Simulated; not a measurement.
A single layer of NiO2 after relaxation (a trial structure of the 1H type):

```
CELL_PARAMETERS angstrom
2.76395 0.00000 0.00000
-1.38198 2.39365 0.00000
0.00000 0.00000 32.00000
ATOMIC_POSITIONS crystal
Ni 0.00000 0.00000 0.50000
O 0.33333 0.66667 0.53490
O 0.33333 0.66667 0.46510
```

All numbers below come from DFT PBE+D3(BJ), scalar-relativistic, plane waves, PAW. Settings: cutoff 420 eV, Γ-centred mesh 18×18×1 on the computed 3-atom cell, Gaussian smearing of 0.10 eV; collinear spin from starting moments 1.01 0.39 0.39 μB. The sheet is isolated along c (Coulomb cut-off).

```json
{
  "Band gap on the sampled k points": "none (metal)",
  "Work function": "7.71 eV",
  "Moment": "1.74 μB per cell",
  "Bader charges (e)": "Ni1 1.30, O2 -0.65, O3 -0.65"
}
```

The cell holds one magnetic atom, so it can only be ferromagnetic; an antiferromagnetic order may lie lower.

Cost: 1 run of about 2.9 core-minutes, on Intel Xeon Platinum 8375C (Ice Lake) (shared hosts).